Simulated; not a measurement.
# Si started on a Ba site in cubic perovskite BaZrO3, 40 atoms, charge 0

All numbers come from an electronic-structure code (PAW, plane waves, no spin–orbit coupling) at the single k point (¼, ¼, ¼) without its symmetry partners. The atoms were relaxed with PBEsol in a fixed cell; other functionals are single points on those atoms unless said otherwise. The valence top and gap of the host come from its small cell on a dense mesh, with the band extrema sought between the mesh points, lined up by the mean potential, PBEsol gap 3.17 eV, HSE06 gap 4.74 eV.

Relaxed structure:

```yaml
crystal:
  lattice:
    - [8.36196, 0.00000, 0.00000]
    - [0.00000, 8.36196, 0.00000]
    - [0.00000, 0.00000, 8.36196]
  atoms:
    - { symbol: Ba, position: [0.98894, 0.98780, 0.98838] }
    - { symbol: Ba, position: [0.99212, 0.99133, 0.50541] }
    - { symbol: Ba, position: [0.99254, 0.50471, 0.99167] }
    - { symbol: Ba, position: [0.98937, 0.50154, 0.50248] }
    - { symbol: Ba, position: [0.50618, 0.99079, 0.99163] }
    - { symbol: Ba, position: [0.50303, 0.98773, 0.50209] }
    - { symbol: Ba, position: [0.50284, 0.50171, 0.98856] }
    - { symbol: Si, position: [0.42860, 0.42565, 0.42695] }
    - { symbol: Zr, position: [0.23761, 0.23649, 0.23706] }
    - { symbol: Zr, position: [0.25272, 0.25144, 0.74962] }
    - { symbol: Zr, position: [0.25275, 0.74880, 0.25212] }
    - { symbol: Zr, position: [0.25121, 0.74498, 0.74551] }
    - { symbol: Zr, position: [0.75052, 0.25134, 0.25197] }
    - { symbol: Zr, position: [0.74614, 0.24995, 0.74557] }
    - { symbol: Zr, position: [0.74635, 0.74477, 0.25058] }
    - { symbol: Zr, position: [0.74561, 0.74422, 0.74490] }
    - { symbol: O, position: [0.25533, 0.25822, 0.00230] }
    - { symbol: O, position: [0.28216, 0.27714, 0.49535] }
    - { symbol: O, position: [0.24954, 0.74616, 0.00426] }
    - { symbol: O, position: [0.24052, 0.76642, 0.50130] }
    - { symbol: O, position: [0.75152, 0.24667, 0.00413] }
    - { symbol: O, position: [0.76446, 0.23885, 0.50126] }
    - { symbol: O, position: [0.75419, 0.75356, 0.99941] }
    - { symbol: O, position: [0.76484, 0.76235, 0.49975] }
    - { symbol: O, position: [0.00310, 0.25706, 0.25940] }
    - { symbol: O, position: [0.00487, 0.24691, 0.74665] }
    - { symbol: O, position: [0.00503, 0.74716, 0.24764] }
    - { symbol: O, position: [0.00015, 0.75397, 0.75454] }
    - { symbol: O, position: [0.49606, 0.27870, 0.27776] }
    - { symbol: O, position: [0.50192, 0.24016, 0.76788] }
    - { symbol: O, position: [0.50204, 0.76547, 0.24073] }
    - { symbol: O, position: [0.50045, 0.76258, 0.76320] }
    - { symbol: O, position: [0.25687, 0.00154, 0.25506] }
    - { symbol: O, position: [0.24924, 0.00359, 0.75022] }
    - { symbol: O, position: [0.28034, 0.49463, 0.28096] }
    - { symbol: O, position: [0.23979, 0.50067, 0.76369] }
    - { symbol: O, position: [0.75011, 0.00336, 0.24818] }
    - { symbol: O, position: [0.75404, 0.99870, 0.75365] }
    - { symbol: O, position: [0.76586, 0.50051, 0.23914] }
    - { symbol: O, position: [0.76459, 0.49907, 0.76364] }
```

Chemical potentials μ are those of reference phases of the elements at zero temperature by the same functional (the usual solids, diamond for C, grey Sn, and the molecules H2, N2, O2, F2, Cl2, Br2 and S8).

| functional | E(defect) − E(host) − Σ nμ + q·E_VBM (eV) | monopole (eV) | alignment (eV) | formation energy at E_F = VBM (eV) | moment (μB) | wall time, shared host |
| --- | --- | --- | --- | --- | --- | --- |
| PBEsol | 4.66 | 0.00 | 0.00 | 4.66 | 0 (no spin) | 32 s on 8 threads of Platinum 8488C (relaxation) |

(1) Estimate the formation energy and moment that HSE06 gives on these atoms.

HSE06 one-electron levels near the gap (the ten most localised at most), from the host's valence top:

```csv
level (eV),spin,filling,atoms sharing it,element of the atom with most weight
-0.29,both,2.00,18.6,spread
-0.16,both,2.00,14.4,spread
-0.16,both,2.00,14.7,spread
-0.10,both,2.00,16.7,spread
1.59,both,2.00,2.8,Si
```

All elements are taken at their own reference at once; growth conditions shift these energies, within the limits that competing phases set.

The ideal cubic host may itself distort, and that gain is in these energies.

One k point and a cell of this size can leave errors of several tenths of an eV in such numbers.

Answers

(1) 4.85 eV at E_F = VBM, moment 0 (no spin).

Hardware used for the timed runs behind this: 2 to 7 threads of Arm Neoverse V2 (where recorded). Some machines were shared, and the program was a development build.
